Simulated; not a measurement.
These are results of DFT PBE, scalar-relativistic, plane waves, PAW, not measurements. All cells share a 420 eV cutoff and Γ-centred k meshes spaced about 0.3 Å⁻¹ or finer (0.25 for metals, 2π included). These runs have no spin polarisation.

All energies are static (0 K, no zero-point motion).

Compare these two cells of Cu5SnO2, each relaxed at this level.

A.

```xyz
8
Lattice="4.3157 0.0000 0.0000 0.0000 4.3157 0.0000 0.0000 0.0000 6.3668" Properties=species:S:1:pos:R:3 pbc="T T T"
Cu    2.1579    0.0000    1.9992
Cu    2.1579    0.0000    4.3676
Cu    0.0000    2.1579    1.9992
Cu    0.0000    2.1579    4.3676
Cu    2.1579    2.1579    3.1834
Sn    0.0000    0.0000    0.0000
O     2.1579    0.0000    0.0000
O     0.0000    2.1579    0.0000
```

B.

```xyz
8
Lattice="4.3423 0.0000 0.0000 -2.1712 3.7605 0.0000 0.0000 0.0000 6.1662" Properties=species:S:1:pos:R:3 pbc="T T T"
Cu    0.0000    2.5070    5.0175
Cu    0.0000    2.5070    1.1488
Cu    2.1712    1.2535    1.1488
Cu    2.1712    1.2535    5.0175
Cu    0.0000    0.0000    0.0000
Sn    0.0000    0.0000    3.0831
O     0.0000    2.5070    3.0831
O     2.1712    1.2535    3.0831
```

Task: Which would you expect to be lower, and how large is the difference?

Result: They are level within the accuracy (under 1 meV/atom apart). A has space group P4/mmm (No. 123), 14.8 Å³/atom and no gap on its mesh; B has space group P6/mmm (No. 191), 12.6 Å³/atom and no gap. Counting Cu or Sn atoms around O (for each partner element, those within 1.25 times its shortest distance or 1.15 times the sum of covalent radii, where it is the nearest in units of that sum or under 1.3; a plus sign parts groups by distance over the sum of covalent radii), A has O 4 and B has O 2+3. Both come from trial cells of a structure search, whose lowest cell (P-3m1, 14.1 Å³/atom) lies 106 meV/atom below the lower of the two.

The k mesh leaves some 4 meV/atom of noise in the energy of each metallic cell. In P4/mmm, P6/mmm an odd number of electrons in the primitive cell allows no gap without spin; a larger cell or a magnetic state could open one. No Hubbard U is applied to the 3d shell of Cu. Trial moments fell under 0.15 μB along the way in P4/mmm and P6/mmm; another start might hold them. Cells relaxed within their symmetry can be saddle points. Some types were kept out of the candidates beforehand, so the set may lack a known form.

Cost: 5 of the runs behind this (PBE cell relaxation; inputs of 8 atoms) needed 1.8 to 3.2 min of wall time each (median 2.7 min), on one thread of Intel Xeon Platinum 8488C (Sapphire Rapids). Launch command: `dft run input.yaml --threads 1 --pin off --max-ram 2560MiB --backend cpu --events-out ev --progress --plain --runs-dir out`. The hosts were shared, so the times are rough. The program was a development build.
